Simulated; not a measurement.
**Li3AlH6 with yttrium replacing Al — gradients around a point defect**

Defect: yttrium replacing Al, neutral cell, 40 atoms; a supercell of Li3AlH6 (space group R-3) built from a structure deposited in the COD, with the ions relaxed around the defect (PBE).

Space group R-3:H (No. 148); a = 8.0712, c = 19.0260 Å, γ = 120.00°.

| site | Wyckoff | site symmetry | x | y | z |
| --- | --- | --- | --- | --- | --- |
| Li1 | 18f | 1 | 0.3835 | 0.2894 | 0.2192 |
| Li2 | 18f | 1 | 0.7309 | 0.9568 | 0.3980 |
| Y | 3a | -3. | 0.0000 | 0.0000 | 0.0000 |
| Al14 | 3b | -3. | 0.0000 | 0.0000 | 0.5000 |
| Al15 | 6c | 3. | 0.0000 | 0.0000 | 0.7473 |
| H17 | 18f | 1 | 0.0147 | 0.8210 | 0.3018 |
| H18 | 18f | 1 | 0.6875 | 0.1651 | 0.1300 |
| H29 | 18f | 1 | 0.9726 | 0.1724 | 0.9234 |
| H30 | 18f | 1 | 0.9940 | 0.1690 | 0.4452 |

One atom of each set is listed; the run and its k-mesh use a cell of 40 atoms with edges of 7.87, 7.87, 7.87 Å.

Level of theory: DFT, r2SCAN, plane waves and PAW, scalar-relativistic, 500 eV cutoff, Γ-centred 3×3×3 k-points, Fermi–Dirac smearing 0.01 eV.

V_zz is the principal component of the electric field gradient with the largest magnitude, η = (V_xx − V_yy)/V_zz and C_Q = eQV_zz/h.

Moments used: Q(2H) = 2.858 mb; Q(7Li) = -40.10 mb; Q(27Al) = 146.6 mb. A dash for C_Q marks nuclei without such a moment.

The last gradient column comes from a run on the pure host: its own cell of 20 atoms at the same lattice, r2SCAN, 5×5×5 k-points, ions relaxed with PBE. Small differences can come from the two k-meshes.

Task: What gradients do the nuclei at and around the defect feel?

Result: The run is not spin-polarised.

```json
{"site": "Y", "atoms alike": "1", "distance (Å)": "0.00", "V_zz (10²¹ V/m²)": "-11.41", "η": "0.00", "C_Q (MHz)": "–", "V_zz (η) in the pure host": "Al -0.48 (0.00)"}
{"site": "H29", "atoms alike": "6", "distance (Å)": "2.10", "V_zz (10²¹ V/m²)": "0.37", "η": "0.21", "C_Q (MHz)": "0.026", "V_zz (η) in the pure host": "0.59 (0.24)"}
{"site": "Li1", "atoms alike": "6", "distance (Å)": "3.04", "V_zz (10²¹ V/m²)": "0.096", "η": "0.67", "C_Q (MHz)": "-0.093", "V_zz (η) in the pure host": "-0.045 (0.57)"}
{"site": "Li2", "atoms alike": "6", "distance (Å)": "3.55", "V_zz (10²¹ V/m²)": "-0.11", "η": "0.71", "C_Q (MHz)": "0.110", "V_zz (η) in the pure host": "-0.045 (0.57)"}
{"site": "H17", "atoms alike": "6", "distance (Å)": "3.56", "V_zz (10²¹ V/m²)": "0.56", "η": "0.19", "C_Q (MHz)": "0.039", "V_zz (η) in the pure host": "0.59 (0.12)"}
{"site": "H30", "atoms alike": "6", "distance (Å)": "4.10", "V_zz (10²¹ V/m²)": "0.61", "η": "0.36", "C_Q (MHz)": "0.042", "V_zz (η) in the pure host": "0.59 (0.24)"}
{"site": "H18", "atoms alike": "6", "distance (Å)": "4.13", "V_zz (10²¹ V/m²)": "0.70", "η": "0.06", "C_Q (MHz)": "0.048", "V_zz (η) in the pure host": "0.59 (0.12)"}
{"site": "Al15", "atoms alike": "2", "distance (Å)": "4.81", "V_zz (10²¹ V/m²)": "0.88", "η": "0.00", "C_Q (MHz)": "3.11", "V_zz (η) in the pure host": "0.70 (0.00)"}
{"site": "Al14", "atoms alike": "1", "distance (Å)": "5.64", "V_zz (10²¹ V/m²)": "-0.35", "η": "0.00", "C_Q (MHz)": "-1.25", "V_zz (η) in the pure host": "-0.48 (0.00)"}
```

Against the pure host, among the host's own atoms, the gradient tensor moves most on H29 at 2.10 Å, by 0.22 along its most changed direction (V_zz from 0.59 to 0.37); on Al14, the farthest listed (5.64 Å), it moves by 0.12.

The impurity has 6 H at 2.10 Å.

The defect repeats with the cell of 40 atoms, so it feels its images. H18, Al15 and Al14 lie about as near to a second image as to the first, so V_zz and η there (zeros too) aren't those beside a lone defect. The relaxation keeps the site symmetry -3 of the start, so the impurity can't leave its site; a start off the site could end lower. Without spin–orbit coupling (the program notes it for Y) the gradients can shift by some per cent, and by up to a factor of two, as the program warns. With these PAW files V_zz is typically within 2 to 3 % of all-electron values, but misses above 10 % occur on Al, Li.

The run took 33 s of wall time (33 s of CPU time) and 1.7 GiB at its peak, on 1 thread of Intel Xeon 6975P-C (Granite Rapids) (x86_64; 48 cores open to the job, memory cap 2.5 GiB, no GPU), a shared host with a load of 0.5 a core.
